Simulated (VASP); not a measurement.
# InSe: interstitial H from one void to a neighbouring one, part 2 of 5

Aim: the barrier for one hop in InSe: interstitial H from one void to a neighbouring one. The start is a cell from a database of measured crystal structures.

VASP 6.6.1, plane waves and PAW; the level of theory is named at each step.

So far. Step 2 (Relax the host): The run ended after 23 ionic steps, 2.187 eV below its first step, once forces and stress met EDIFFG = -0.02. Step 2 (Relax the host): An edge changed by 8 % against the database cell. Without a dispersion term, weakly bound directions of a crystal swell by this much or more. The relaxed cell has a = 4.105, c = 18.358 Å (conventional setting).

The database entry behind the starting cell differs from later determinations by our own check (c about 1.7 % long), so it need not match the best structure at ambient conditions.

### 3. Relax the host again, on a new basis

Level of this step: PBE; plane waves and PAW (In, Se) (VASP).

The volume changed by more than 5 %, so the plane waves of the start no longer fit; a second relaxation removes that error.

The input, INCAR:

```
SYSTEM = InSe
PREC = Accurate
ENCUT = 350
EDIFF = 1E-06
NELM = 120
ISMEAR = 0
SIGMA = 0.1
LREAL = .FALSE.
ALGO = Normal
GGA = PE
NBANDS = 26
LORBIT = 11
LWAVE = .FALSE.
LCHARG = .FALSE.
NCORE = 5
LASPH = .TRUE.
IBRION = 2
NSW = 30
ISIF = 3
EDIFFG = -0.02
POTIM = 0.4
```

The input, POSCAR:

```
InSe
1.0
    4.1049972003      0.0000000000      0.0000000000
   -2.0524986001      3.5550318579      0.0000000000
    0.0000000000      0.0000000000     18.3581589196
In Se
4 4
Direct
    0.6666666667      0.3333333333      0.8267791729
    0.3333333333      0.6666666667      0.3267791729
    0.6666666667      0.3333333333      0.6732208271
    0.3333333333      0.6666666667      0.1732208271
    0.6666666667      0.3333333333      0.3964160171
    0.3333333333      0.6666666667      0.8964160171
    0.6666666667      0.3333333333      0.1035839829
    0.3333333333      0.6666666667      0.6035839829
```

The input, KPOINTS:

```
Automatic mesh
0
Gamma
5 5 1
0 0 0
```

Potentials, in the order of the species: In and Se (PBE family, release 64).

Run with:

```
mpirun -np 5 vasp_std
```

The log of the run:

```text
[banner, memory and clock lines left out]
running    5 mpi-ranks, on    1 nodes
 distrk:  each k-point on    5 cores,    1 groups
 distr:  one band on    5 cores,    1 groups

 POSCAR found type information on POSCAR InSe
 POSCAR found :  2 types and       8 ions
 [... a notice as in an earlier step ...]

 LDA part: xc-table for (Slater+PW92), standard interpolation
 POSCAR, INCAR and KPOINTS ok, starting setup
 FFT: planning ... GRIDC
 FFT: planning ... GRID_SOFT
 FFT: planning ... GRID
 WAVECAR not read
 entering main loop
       N       E                     dE             d eps       ncg     rms          rms(c)
DAV:   1     0.156260776256E+03    0.15626E+03   -0.10110E+04   260   0.788E+02
DAV:   2    -0.126353055020E+02   -0.16890E+03   -0.16335E+03   338   0.148E+02
DAV:   3    -0.291175719853E+02   -0.16482E+02   -0.16379E+02   316   0.528E+01
DAV:   4    -0.294219896037E+02   -0.30442E+00   -0.30362E+00   320   0.807E+00
DAV:   5    -0.294282749181E+02   -0.62853E-02   -0.62825E-02   348   0.107E+00    0.884E+00
DAV:   6    -0.285063266519E+02    0.92195E+00   -0.16256E+00   298   0.472E+00    0.548E+00
DAV:   7    -0.284184560518E+02    0.87871E-01   -0.77202E-01   292   0.294E+00    0.135E+00
DAV:   8    -0.284043589806E+02    0.14097E-01   -0.68854E-02   314   0.109E+00    0.550E-01
DAV:   9    -0.284056137722E+02   -0.12548E-02   -0.11171E-02   282   0.492E-01    0.165E-01
DAV:  10    -0.284059594720E+02   -0.34570E-03   -0.54234E-04   360   0.952E-02    0.839E-02
DAV:  11    -0.284061250600E+02   -0.16559E-03   -0.24666E-04   272   0.757E-02    0.430E-02
DAV:  12    -0.284061285323E+02   -0.34723E-05   -0.11731E-05   342   0.146E-02    0.976E-03
DAV:  13    -0.284061363356E+02   -0.78033E-05   -0.15401E-05   274   0.170E-02    0.460E-03
DAV:  14    -0.284061358266E+02    0.50893E-06   -0.58015E-07   202   0.350E-03
   1 F= -.28406136E+02 E0= -.28406136E+02  d E =-.284061E+02
 curvature:   0.00 expect dE= 0.000E+00 dE for cont linesearch  0.000E+00
 trial: gam= 0.00000 g(F)=  0.364E-04 g(S)=  0.192E-03 ort = 0.000E+00 (trialstep = 0.100E+01)
 search vector abs. value=  0.228E-03
 reached required accuracy - stopping structural energy minimisation
```

The job ended after 7.8 s (5 MPI ranks of AMD EPYC 7R13 (Zen 3), shared host; peak memory 0.62 GiB; 34 s of CPU time).

OUTCAR, selected parts (step 3):

```text
  LATTYP: Found a hexagonal cell.
 ALAT       =     4.1049972003
 C/A-ratio  =     4.4721489501

 Found      5 irreducible k-points:

   k-points           NKPTS =      5   k-points in BZ     NKDIM =      5   number of bands    NBANDS=     26

   dimension x,y,z NGX =    28 NGY =   28 NGZ =  112
   dimension x,y,z NGXF=    56 NGYF=   56 NGZF=  224

   ENCUT  =  350.0 eV  25.72 Ry    5.07 a.u.   6.26  6.26 28.00*2*pi/ulx,y,z

   NELECT =      36.0000    total number of electrons

 E-fermi :   1.9652

 k-point     1 :       0.0000    0.0000    0.0000
  band No.  band energies     occupation
    ...
     14       0.6860      2.00000
     15       0.7337      2.00000
     16       0.7337      2.00000
     17       0.7799      2.00000
     18       1.6352      2.00000
     19       2.2951      0.00000
     20       3.0490      0.00000
     21       3.8370      0.00000
     22       3.8675      0.00000
     23       6.0569      0.00000
    ...

 k-point     2 :       0.2000    0.0000    0.0000
  band No.  band energies     occupation
    ...
     14       0.2861      2.00000
     15       0.3350      2.00000
     16       0.4015      2.00000
     17       1.0466      2.00000
     18       1.4394      2.00000
     19       3.5681      0.00000
     20       3.7997      0.00000
     21       4.2798      0.00000
     22       4.5014      0.00000
     23       5.5461      0.00000
    ...

  Total       -0.1406836     -0.1406836      0.0119017     -0.0000000      0.0000000      0.0000000
  in kB       -0.8413343     -0.8413343      0.0711760     -0.0000000      0.0000000      0.0000000
  external PRESSURE =      -0.5371642 kB  Pullay stress =       0.0000000 kB

  energy-cutoff  :      350.00
  volume of cell :      267.91
      direct lattice vectors                 reciprocal lattice vectors
     4.104997200  0.000000000  0.000000000     0.243605525  0.140645716  0.000000000
    -2.052498600  3.555031858  0.000000000     0.000000000  0.281291431  0.000000000
     0.000000000  0.000000000 18.358158920     0.000000000  0.000000000  0.054471693

 POSITION                                       TOTAL-FORCE (eV/Angst)
 -----------------------------------------------------------------------------------
      2.05250      1.18501     15.17814         0.000000      0.000000     -0.004895
     -0.00000      2.37002      5.99906        -0.000000     -0.000000     -0.004895
      2.05250      1.18501     12.35909         0.000000      0.000000      0.004895
     -0.00000      2.37002      3.18002         0.000000     -0.000000      0.004895
      2.05250      1.18501      7.27747        -0.000000     -0.000000     -0.014563
     -0.00000      2.37002     16.45655         0.000000      0.000000     -0.014563
      2.05250      1.18501      1.90161        -0.000000     -0.000000      0.014563
     -0.00000      2.37002     11.08069         0.000000      0.000000      0.014563
 -----------------------------------------------------------------------------------
    total drift:                               -0.000000      0.000000      0.000000

  FREE ENERGIE OF THE ION-ELECTRON SYSTEM (eV)
  ---------------------------------------------------
  free  energy   TOTEN  =       -28.4061358266 eV

  energy  without entropy=      -28.4061357421  energy(sigma->0) =      -28.40613578

 total charge
# of ion       s       p       d       tot
------------------------------------------
    1        1.210   1.204   0.165   2.580
    2        1.210   1.204   0.165   2.580
    3        1.210   1.204   0.165   2.580
    4        1.210   1.204   0.165   2.580
    5        1.472   2.320   0.017   3.809
    6        1.472   2.320   0.017   3.809
    7        1.472   2.320   0.017   3.809
    8        1.472   2.320   0.017   3.809
--------------------------------------------------
tot         10.729  14.099   0.726  25.555

[... 3 parts as in an earlier step ...]

[... 6 further parts left out ...]
```

Little changed from the start: no atom moved by 0.005 Å and no cell edge by 0.1 %.

Numbers from this step:

```yaml
electronic_cycles: 14
free_energy_toten: -28.41 eV
fermi_energy: 1.965 eV
gap_on_the_k_mesh: 0.6599 eV
least_direct_gap_on_the_k_mesh: 0.6599 eV
```

The start already met the threshold, so nothing moved.

(Part 2 of 5 ends here.)

[Lines on the potential files, build, host, timing and source positions are cut from VASP's logs without a mark.]

[Logs are printed without paths, hosts, clocks, repeated set-up lines and the standing remarks that a program may print on its own settings, such as how far it seeks lower states.]

[Hosts, paths, dates, database ids (printed as entryN), source tags and the programs' standing remarks are cut or masked in the printed files.]

[Runs that stopped without an error message from VASP are left out.]
